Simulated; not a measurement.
Level of theory: DFT PBE, scalar-relativistic, plane waves, PAW. All cells share a 420 eV cutoff and Γ-centred k meshes spaced at most about 0.3 Å⁻¹ (about 0.25 or finer for metals, 2π included). No spin polarisation.

These are static total energies at zero pressure.

Two forms of ZnGe2N2 were relaxed alike.

A.

```yaml
crystal:
  lattice:
    - [-2.84753, 4.46807, 2.76934]
    - [2.84753, -4.46807, 2.76934]
    - [2.84753, 4.46807, -2.76934]
  atoms:
    - { symbol: Zn, position: [0.75000, 0.75000, 0.00000] }
    - { symbol: Zn, position: [0.25000, 0.25000, 0.00000] }
    - { symbol: Ge, position: [0.84388, 0.46152, 0.30540] }
    - { symbol: Ge, position: [0.15612, 0.53848, 0.69460] }
    - { symbol: Ge, position: [0.34388, 0.03848, 0.38236] }
    - { symbol: Ge, position: [0.65612, 0.96152, 0.61764] }
    - { symbol: N, position: [0.65202, 0.62816, 0.28018] }
    - { symbol: N, position: [0.34798, 0.37184, 0.71983] }
    - { symbol: N, position: [0.15202, 0.87184, 0.02386] }
    - { symbol: N, position: [0.84798, 0.12816, 0.97614] }
```

B.

```yaml
crystal:
  lattice:
    - [3.12542, 0.00000, 0.00000]
    - [-1.56271, 2.70670, 0.00000]
    - [0.00000, 0.00000, 8.03070]
  atoms:
    - { symbol: Zn, position: [0.00000, 0.00000, 0.00000] }
    - { symbol: Ge, position: [0.33333, 0.66667, 0.35662] }
    - { symbol: Ge, position: [0.66667, 0.33333, 0.64338] }
    - { symbol: N, position: [0.00000, 0.00000, 0.75357] }
    - { symbol: N, position: [0.00000, 0.00000, 0.24643] }
```

Problem. Which is lower in energy, and by how much?

Solution. B is lower, by 22 meV/atom. A has space group Ibam (No. 72), 14.1 Å³/atom and no gap on its mesh; B has space group P-3m1 (No. 164), 13.6 Å³/atom and no gap. Counting N atoms around Ge and Zn (those within 1.25 times the shortest such distance or 1.15 times the sum of covalent radii), A has Zn 4, Ge 2 and B has Zn 2, Ge 3. The denser one is the lower, and pressure would at first widen the difference. Even the lower one lies +0.23 eV/atom against the reference forms of the elements (uncorrected), so neither is stable at this level. Both come from invented guesses. The lowest form computed isn't among them: it has space group Cmc2_1 (No. 36), 20.0 Å³/atom and lies 30 meV/atom below the best shown.

For metals, differences of a few meV/atom aren't resolved. The zero gap of Ibam, P-3m1 may come from the functional, which often closes small gaps. Cells relaxed within their symmetry can be saddle points. Some candidate types were left out of the draw beforehand, so a known form may be missing.
